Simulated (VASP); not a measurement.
## BeSe: single point with PBE

The system is BeSe.

```
Be Se
1.0
     3.65088    0.00000    0.00000
    -1.82544    3.16176    0.00000
     0.00000    0.00000    6.01685
Be Se
2 2
Direct
  0.33333 0.66667 0.93705
  0.66667 0.33333 0.43705
  0.66667 0.33333 0.06295
  0.33333 0.66667 0.56295
```

The cell was built by a generator and needn't be a form met in nature.

```json
{"Program": "VASP 6.6.1", "Task": "single point", "Functional": "PBE", "Potentials or basis": "VASP PAW PBE potentials, release 64 (Be, Se)", "Cutoff": "520 eV", "k mesh": "9 × 9 × 4", "Occupations": "gaussian, width 0.02 eV", "Spin": "no spin polarisation"}
```

```json
{"Pressure": "0.2 GPa", "Largest force": "0.007 eV/Å", "Band gap on the k mesh": "3.32 eV, indirect (least direct gap 3.95 eV)"}
```

Forces in eV/Å, atoms in the order of the input:
```
Be   0.000  0.000 -0.007
Be   0.000  0.000 -0.007
Se   0.000  0.000  0.007
Se   0.000  0.000  0.007
```

Levels at points of the mesh, in eV from the valence-band top:
```
           k point  band 5  band 6  band 7  band 8  band 9  band 10  band 11  band 12
(0.00, 0.00, 0.00)   -1.15   -0.15    0.00    0.00    3.95     4.17     4.78     4.78
(0.00, 0.00, 0.50)   -0.64   -0.64   -0.64   -0.64    4.36     4.36     5.59     5.59
```

It took 48 s on 1 thread of Intel(R) Xeon(R) Platinum 8259CL CPU @ 2.50GHz (Skylake/Cascade Lake) (shared host), peak memory 0.2 GiB.

Caveat: an odd mesh through Γ misses points on the zone boundary, where band edges often lie.
